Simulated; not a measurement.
# Al6FeCo5 (P4/mmm) at 2 levels of theory

One geometry, relaxed with PBE; plane waves with PAW potentials, scalar-relativistic. Collinear spin, ending at 0.3 μB a primitive cell. Gaps are the least over mesh and band path; pressure is positive in compression.

```
Al Fe Co
1.0
     2.85341    0.00000    0.00000
     0.00000    2.85341    0.00000
     0.00000    0.00000   17.14161
Al Fe Co
6 1 5
Direct
  0.00000 0.00000 0.74988
  0.00000 0.00000 0.58244
  0.00000 0.00000 0.41756
  0.00000 0.00000 0.25012
  0.00000 0.00000 0.08326
  0.00000 0.00000 0.91674
  0.50000 0.50000 0.50000
  0.50000 0.50000 0.66797
  0.50000 0.50000 0.33203
  0.50000 0.50000 0.16612
  0.50000 0.50000 0.83388
  0.50000 0.50000 0.00000
```

```json
{"level": "PBE", "cutoff (eV)": "420", "k mesh": "14×14×4", "gap (eV)": "0", "pressure (GPa)": "0.0", "largest moment (μB)": "0.38"}
```

Problem. What comes out on the same cell with PBEsol?

Solution.
| level | cutoff (eV) | k mesh | gap (eV) | pressure (GPa) | largest moment (μB) |
| --- | --- | --- | --- | --- | --- |
| PBEsol | 420 | 14×14×4 | 0 | -5.6 | 0.40 |

The structure comes from a generated guess; another structure or a mixture of phases may lie lower.

Cost: 3 of the runs behind this (inputs of 12 atoms) took 3.5 to 9.5 min of wall time each, on 4 threads of AMD EPYC (Zen 3). Among them: PBEsol single point, 5.1 min; PBE cell relaxation, 9.5 min. The times give a sense of scale, and aren't a controlled comparison. The hosts were shared, and the program was a development build.
